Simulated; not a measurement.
**From the elastic tensor of YZn to moduli and sound speeds**

These are results of DFT PBE, scalar-relativistic, plane waves, PAW, not measurements. Settings: 420 eV plane-wave cutoff, Γ-centred 16×16×16 mesh, Fermi-Dirac smearing of 0.15 eV. No spin polarisation.

Space group Pm-3m (No. 221), cubic, a = 3.579 Å. Y has 8 Zn at 3.10 Å and 6 Y at 3.58 Å; around Zn lie 8 Y at 3.10 Å and 6 Zn at 3.58 Å.

The cell has the caesium chloride type, in a space group that the Crystallography Open Database lists for this formula; it was reached from a generator's guess. In a metal, frequencies and elastic constants depend on the k mesh and the smearing, soft modes and shear constants most.

Relaxed-ion constants (GPa, on the Cartesian axes of the calculation):
C11 = 90.1, C12 = 45.3, C13 = 45.3, C22 = 90.1, C23 = 45.3, C33 = 90.1, C44 = 44.0, C55 = 44.0, C66 = 44.0 GPa; the others vanish.

Density 5.588 g/cm³; 2 atoms in 45.85 Å³.

With S = C⁻¹: B_V = (C11+C22+C33+2(C12+C13+C23))/9, G_V = (C11+C22+C33−C12−C13−C23+3(C44+C55+C66))/15, 1/B_R = S11+S22+S33+2(S12+S13+S23), 15/G_R = 4(S11+S22+S33−S12−S13−S23)+3(S44+S55+S66); Hill is their mean. Then v_l = √((B+4G/3)/ρ), v_t = √(G/ρ), v_m = [(2/v_t³+1/v_l³)/3]^(−1/3) and Θ = (ħ/k_B)·v_m·(6π²n/V)^(1/3) for n atoms in the volume V; E = 9BG/(3B+G), ν = (3B−2G)/(2(3B+G)) and A^U = 5G_V/G_R + B_V/B_R − 6.

| Item | Value |
| --- | --- |
| Bulk modulus, Voigt / Reuss / Hill | 60.2 / 60.2 / 60.2 GPa |
| Shear modulus, Voigt / Reuss / Hill | 35.4 / 31.8 / 33.6 GPa |
| Young's modulus | 85 GPa |
| Poisson ratio | 0.265 |
| Pugh ratio B/G | 1.79 (over 1.75, the rule of thumb for ductile) |
| Universal anisotropy index | 0.57 |
| Longitudinal and transverse sound speeds | 4334 and 2451 m/s |
| Debye temperature from the mean sound speed | 286 K |

The PBE elastic-constant run behind this (2 atoms in its input) took 6.1 min on one thread of Arm Neoverse V2, with a peak memory of 1 GiB. Command: `dft run input.yaml --threads 1 --pin off --max-ram 2560MiB --backend cpu --events-out ev --progress --plain --runs-dir out`. The host was shared with other jobs. The program was a development build.
